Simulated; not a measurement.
# CoGe (rocksalt type): the cost of one run

Computed with an electronic-structure code (DFT, PBE, all-electron LAPW, scalar-relativistic, unless a step's input says otherwise).

## (1) The structure to begin with

The structure is cubic, space group Fm-3m (No. 225). The conventional cell has a = 4.235 Å, b = 4.235 Å, c = 4.235 Å, α = 90.00°, β = 90.00°, γ = 90.00°. Around Co (site symmetry m-3m) lie 6 Ge at 2.12 Å. Around Ge (site symmetry m-3m) lie 6 Co at 2.12 Å.

Coordinates:

```
Co Ge
1.0
     0.00000    2.11774    2.11774
     2.11774    0.00000    2.11774
     2.11774    2.11774    0.00000
Co Ge
1 1
Cartesian
  0.0000 0.0000 0.0000
  2.1177 2.1177 2.1177
```

Atoms are numbered in the order of the input: Co1, Ge2.

## (2) Rocksalt at the PAW cell, LAPW

File input.yaml:

```yaml
crystal:
  lattice:
    - [0.0, 2.1177356159, 2.1177356159]
    - [2.1177356159, 0.0, 2.1177356159]
    - [2.1177356159, 2.1177356159, 0.0]
  atoms:
    - { symbol: Co, position: [0.0, 0.0, 0.0], spin: 1.7 }
    - { symbol: Ge, position: [0.5, 0.5, 0.5] }
magnetization:
  spin_polarized: true
kpoints:
  mp_grid: { grid: [16, 16, 16] }
scf:
  occupations: { method: fermi_dirac, width: 0.05 }
hamiltonian:
  xc: pbe
  pseudopotentials: { kind: all_electron, lapw: { basis_error: 0.0005 } }
output:
  forces: true
  stress: true
  eigenvalues: true
  populations: true
```

Run with:

```bash
$ dft run input.yaml --threads 2 --pin off --max-ram 7168MiB --backend cpu --events-out ev --progress --plain --runs-dir out
```

What time and memory should one allow on 2 threads of Arm Neoverse V1, shared host?

About 57 s, with a peak of 1 GiB.
